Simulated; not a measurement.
Put Ba₃InBP₂ in R-3m (No. 166): Ba on 9d; In on 3a; B on 3b; P on 6c.

These are results of an electronic-structure code, DFT PBE, scalar-relativistic, plane waves, PAW, not measurements. Cutoff 420 eV, Γ-centred mesh, Gaussian smearing, no spin polarisation.

The zero of energy is the elements' standard structures at the same level; no fitted shifts are applied. The references include black phosphorus.

Task: Which cell and coordinates does it relax to?

Result:

Space group R-3m:H (No. 166). a = 8.985 Å, b = 8.985 Å, c = 11.980 Å, α = 90.00°, β = 90.00°, γ = 120.00°
```tsv
atom	site	symmetry	x	y	z
Ba	9d	.2/m	0.1667	0.3333	0.8333
In	3a	-3m	0.0000	0.0000	0.0000
B	3b	-3m	0.3333	0.6667	0.1667
P	6c	3m	0.3333	0.6667	0.0165
```

Around Ba lie 2 In at 3.27 Å and 2 P at 3.40 Å; In is surrounded by 6 Ba at 3.27 Å; around B lie 2 P at 1.80 Å; P is surrounded by 1 B at 1.80 Å and 3 Ba at 3.40 Å. Another local minimum with the same sites may exist.

Task: Where does its energy lie, and is it a metal?

Result: The formation energy is −0.24 eV/atom. The gap on the 6×6×6 mesh of the 7-atom cell is 0 eV (a metal).

The last run used Gaussian smearing of 0.10 eV. The reference form of P is held partly by dispersion forces, which this level lacks. Symmetry constrained the relaxation, so the result can be a saddle point. Another cell of the same search, in R32, lies 197 meV/atom lower, so this cell isn't the stable form at this level.

Time and hardware: 3 of the runs behind this (PBE cell relaxation; inputs of 7 atoms) took 36 s to 1.9 min of wall time each, on one thread of Intel Xeon 6975P-C (Granite Rapids). Launch command: `dft run input.yaml --threads 1 --pin off --max-ram 2560MiB --backend cpu --events-out ev --progress --plain --runs-dir out`. The hosts were shared with other jobs. The program was a development build.
